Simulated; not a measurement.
Level of theory: DFT PBE, scalar-relativistic, plane waves, PAW. Cutoff 420 eV, Γ-centred meshes of about 0.25 Å⁻¹ or finer for metals and 0.3 Å⁻¹ for insulators (2π included), Gaussian smearing. No spin polarisation.

Temperature and zero-point effects are left out.

Two forms of SbPd were relaxed alike.

A.

```yaml
crystal:
  lattice:
    - [3.41295, 0.00000, 0.00000]
    - [0.00000, 3.41295, 0.00000]
    - [0.00000, 0.00000, 3.41295]
  atoms:
    - { symbol: Sb, position: [0.50000, 0.50000, 0.50000] }
    - { symbol: Pd, position: [0.00000, 0.00000, 0.00000] }
```

B.

```yaml
crystal:
  lattice:
    - [5.87953, 0.00000, 0.00000]
    - [-2.93977, 5.09182, 0.00000]
    - [0.00000, 0.00000, 4.38951]
  atoms:
    - { symbol: Sb, position: [0.33333, 0.66667, 0.50000] }
    - { symbol: Sb, position: [0.66667, 0.33333, 0.50000] }
    - { symbol: Sb, position: [0.00000, 0.00000, 0.00000] }
    - { symbol: Pd, position: [0.46592, 0.00000, 0.00000] }
    - { symbol: Pd, position: [0.53408, 0.53408, 0.00000] }
    - { symbol: Pd, position: [0.00000, 0.46592, 0.00000] }
```

Question: Which is lower in energy, and by how much?

Answer: A is lower, by 14 meV/atom. A has the caesium chloride type, space group Pm-3m (No. 221), 19.9 Å³/atom and no gap on its mesh; B has space group P-62m (No. 189), 21.9 Å³/atom and no gap. Counting Sb atoms around Pd (those within 1.25 times the shortest such distance or 1.15 times the sum of covalent radii, 1.27 where that leaves under three; a plus sign parts nearer from farther groups), A has Pd 8 and B has Pd 5+1. The denser one is the lower, and pressure would at first widen the difference. In A, Sb is surrounded by 8 Pd at 2.96 Å and 6 Sb at 3.41 Å; Pd has 8 Sb at 2.96 Å and 6 Pd at 3.41 Å. In B, Sb on a site of symmetry -6 has 6 Pd at 2.78 Å; Sb on a site of symmetry -62m has 3 Pd at 2.74 Å and 3 Pd at 3.14 Å; around Pd lie 5 Sb at 2.74–2.78 Å, 4 Pd at 2.96 Å and 1 Sb at 3.14 Å. Both come from trial cells of a structure search, whose lowest cell (nickel arsenide type, P6_3/mmc, 21.1 Å³/atom) lies 169 meV/atom below the lower of the two. The part of the Crystallography Open Database at hand lists SbPd in space group No. 194, which no cell shown has.

For metals, differences of a few meV/atom aren't resolved. These runs have no spin–orbit coupling, which can matter for Sb. Trial moments fell under 0.15 μB along the way in Pm-3m and P-62m; another start might hold them. Cells relaxed within their symmetry can be saddle points. Some structure types and database cells were kept out of the candidates from the start, so a known form may be missing.

Wall-clock times with 2 to 6 atoms in the input, where recorded: PBE single point (2 runs), 7.5 to 50 s each; PBE cell relaxation (3 runs), 46 s to 4.9 min each. They ran on one thread of Intel Xeon at 2.5 GHz (Skylake/Cascade Lake). Launch command: `dft run input.yaml --threads 1 --pin off --max-ram 2560MiB --backend cpu --events-out ev --progress --plain --runs-dir out`. Each time covers all that its run computed. The hosts were shared, so the times are rough. The program was a development build.
